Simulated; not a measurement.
Molecular dynamics on a 2×2×3 supercell (24 atoms) of GaN (CsCl type), relaxed with r2SCAN. Forces come from PBEsol: a Langevin thermostat at fixed volume, 100 K, steps of 3 fs. Spin polarisation is off, nuclei are classical, and the run is far too short for thermal averages. The structure comes from a prototype and may be hypothetical.

```yaml
crystal:
  lattice:
    - [5.3911095913, 0.0, 0.0]
    - [0.0, 5.3911095913, 0.0]
    - [0.0, 0.0, 8.086664387]
  atoms:
    - { symbol: Ga, position: [0.0, 0.0, 0.0] }
    - { symbol: "N", position: [0.25, 0.25, 0.1666666667] }
    - { symbol: Ga, position: [0.0, 0.0, 0.3333333333] }
    - { symbol: "N", position: [0.25, 0.25, 0.5] }
    - { symbol: Ga, position: [0.0, 0.0, 0.6666666667] }
    - { symbol: "N", position: [0.25, 0.25, 0.8333333333] }
    - { symbol: Ga, position: [0.0, 0.5, 0.0] }
    - { symbol: "N", position: [0.25, 0.75, 0.1666666667] }
    - { symbol: Ga, position: [0.0, 0.5, 0.3333333333] }
    - { symbol: "N", position: [0.25, 0.75, 0.5] }
    - { symbol: Ga, position: [0.0, 0.5, 0.6666666667] }
    - { symbol: "N", position: [0.25, 0.75, 0.8333333333] }
    - { symbol: Ga, position: [0.5, 0.0, 0.0] }
    - { symbol: "N", position: [0.75, 0.25, 0.1666666667] }
    - { symbol: Ga, position: [0.5, 0.0, 0.3333333333] }
    - { symbol: "N", position: [0.75, 0.25, 0.5] }
    - { symbol: Ga, position: [0.5, 0.0, 0.6666666667] }
    - { symbol: "N", position: [0.75, 0.25, 0.8333333333] }
    - { symbol: Ga, position: [0.5, 0.5, 0.0] }
    - { symbol: "N", position: [0.75, 0.75, 0.1666666667] }
    - { symbol: Ga, position: [0.5, 0.5, 0.3333333333] }
    - { symbol: "N", position: [0.75, 0.75, 0.5] }
    - { symbol: Ga, position: [0.5, 0.5, 0.6666666667] }
    - { symbol: "N", position: [0.75, 0.75, 0.8333333333] }
kpoints:
  mp_grid: { grid: [2, 2, 2] }
hamiltonian:
  xc: pbesol
scf:
  occupations: { method: fermi_dirac, width: 0.02 }
md:
  ensemble: nvt_langevin
  temperature: 100
  timestep: 3.0
  n_steps: 30
  initial_velocities: maxwell_boltzmann
  seed: 7332
```

Command: `dft run input.yaml --threads 4 --pin off --max-ram 3686MiB --backend cpu --events-out ev --progress --plain --runs-dir out`.

Question: It ran on 4 threads of Arm Neoverse N1, on a shared host, load about 0.9 per core. About how long did it take, and what peak of host memory did it reach?

Answer: About 4.1 min, with a peak of 1.1 GiB.

```tsv
step	t (fs)	T (K)	free energy F from step 0 (meV/atom)	kinetic energy (meV/atom)	largest force (eV/Å)
0	0	96	0.0	12.4	0.00
1	3	95	0.0	12.3	0.18
2	6	101	0.0	13.0	0.42
3	9	118	-0.7	15.3	0.80
4	12	143	-3.8	18.5	1.35
5	15	208	-12.4	26.9	1.93
6	18	373	-31.9	48.2	2.48
7	21	635	-70.1	82.0	2.96
8	24	1094	-133.6	141.4	3.31
9	27	1647	-220.9	212.8	3.49
10	30	2273	-317.2	293.8	3.25
11	33	2751	-397.3	355.6	2.71
12	36	2896	-440.6	374.3	2.21
13	39	2726	-438.9	352.3	4.19
14	42	2344	-402.7	302.9	5.65
15	45	1944	-367.0	251.3	6.02
16	48	1801	-358.7	232.9	5.34
17	51	1846	-379.1	238.6	4.78
18	54	1979	-410.2	255.8	3.64
19	57	1972	-429.3	254.9	4.04
20	60	1765	-425.1	228.2	4.17
21	63	1462	-399.5	189.0	5.77
22	66	1152	-364.7	148.8	6.52
23	69	953	-340.9	123.1	5.72
24	72	938	-341.4	121.3	5.92
25	75	1100	-366.5	142.1	5.41
26	78	1316	-405.2	170.1	4.80
27	81	1503	-439.6	194.3	4.55
28	84	1539	-457.9	198.9	4.46
29	87	1476	-462.9	190.8	5.27
30	90	1453	-466.1	187.8	4.82
```

The temperature starts at 96 K, is lowest at step 1 (95 K, 3 fs) and ends at 1453 K. The free energy ends below that of the starting lattice, which is therefore no minimum: the cell is distorting and heats up. By the last step the atoms have moved 0.53 Å in the root mean square, the drift of the whole cell taken out, 0.86 Å at most.

Positions (Å) and forces (eV/Å) at step 30:
```
Ga  -0.006   0.005  -0.150    -1.728   1.182   1.801
N    1.310   1.327   0.596     0.390   1.067   0.208
Ga   0.029   0.137   2.632    -0.233  -0.091  -0.489
N    1.326   1.470   3.203    -2.240  -1.483   1.590
Ga   0.093  -0.121   5.466     0.373  -1.410  -1.101
N    1.136   1.286   6.034     1.650   0.583  -0.041
Ga  -0.058   2.655   0.054     0.543   0.322  -0.451
N    1.352   4.187   2.103    -0.430  -1.836  -0.984
Ga  -0.019   2.774   2.788     0.649   0.214  -1.198
N    1.524   4.078   4.716     0.035  -0.001   0.230
Ga  -0.027   2.567   5.387    -0.674   0.924   0.082
N    1.184   4.214   7.471     3.159  -3.510  -0.968
Ga   2.685   0.004   0.010    -0.291  -0.412  -0.614
N    3.921   1.533   1.957     1.807  -1.749  -0.175
Ga   2.709  -0.108   2.618     1.532   0.556   0.470
N    3.744   1.537   4.828     3.075  -0.131  -3.094
Ga   2.782   0.112   5.284    -1.143  -2.081   1.185
N    4.077   1.177   7.317    -1.247   1.654   0.684
Ga   2.722   2.673   0.097    -0.770  -0.502   0.004
N    4.000   4.008   0.591    -0.336   0.433   0.750
Ga   2.679   2.578   2.809     0.572   2.629   0.517
N    4.231   4.117   3.330    -1.746   1.652   0.647
Ga   2.694   2.778   5.476    -1.899   2.494   1.688
N    4.204   4.061   6.100    -1.047  -0.502  -0.740
```

Overlapping bands make a metal at that level, for which these meshes are coarse; small forces, stresses and energy differences are uncertain. A small overlap in a semilocal functional can be an artefact that a hybrid or GW lifts.
